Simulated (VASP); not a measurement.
The system is LaAg.

```
La Ag
1.0
     3.77249    0.00000    0.00000
     0.00000    3.77249    0.00000
     0.00000    0.00000    3.77249
La Ag
1 1
Direct
  0.00000 0.00000 0.00000
  0.50000 0.50000 0.50000
```

The cell comes from a database or a generator and needn't be the stable form of this composition.

```yaml
Program: VASP 6.6.1
Task: relaxation of cell and atoms
Functional: PBE
Potentials_or_basis: VASP PAW PBE potentials, release 64 (La, Ag)
Cutoff: 600 eV
k_mesh: 12 × 12 × 12
Occupations: gaussian, width 0.1 eV
Spin: no spin polarisation
```

At the start: pressure 2.5 GPa; volume 26.84 Å³/atom.

Question: How do energy, volume and symmetry change on relaxing?

Answer: Over 3 steps the energy falls by 9.2 meV/atom and the volume is 28.06 Å³/atom (+4.5 %); space group Pm-3m (No. 221, to 0.05 Å).

Step by step:
| step | energy change (eV) | largest force (eV/Å) | pressure (GPa) | volume (Å³) |
| --- | --- | --- | --- | --- |
| 1 | 0.0000 | 0.0000 | 2.54 | 53.69 |
| 2 | -0.0160 | 0.0000 | -0.81 | 57.06 |
| 3 | -0.0184 | 0.0000 | 0.01 | 56.12 |

Final structure:
```cif
data_structure
_symmetry_space_group_name_H-M 'P 1'
_symmetry_Int_Tables_number 1
_cell_length_a 3.8286
_cell_length_b 3.8286
_cell_length_c 3.8286
_cell_angle_alpha 90.000
_cell_angle_beta 90.000
_cell_angle_gamma 90.000
_cell_volume 56.12
loop_
_atom_site_label
_atom_site_type_symbol
_atom_site_fract_x
_atom_site_fract_y
_atom_site_fract_z
_atom_site_occupancy
La1 La 0.00000 0.00000 0.00000 1
Ag1 Ag 0.50000 0.50000 0.50000 1
```

Run time: the PBE cell relaxation behind this (2 atoms in its input) needed 79 s on one MPI rank of Intel Xeon 6975P-C (Granite Rapids). The command was `mpirun -np 1 vasp_std > vasp.out`. The host was shared with other jobs.
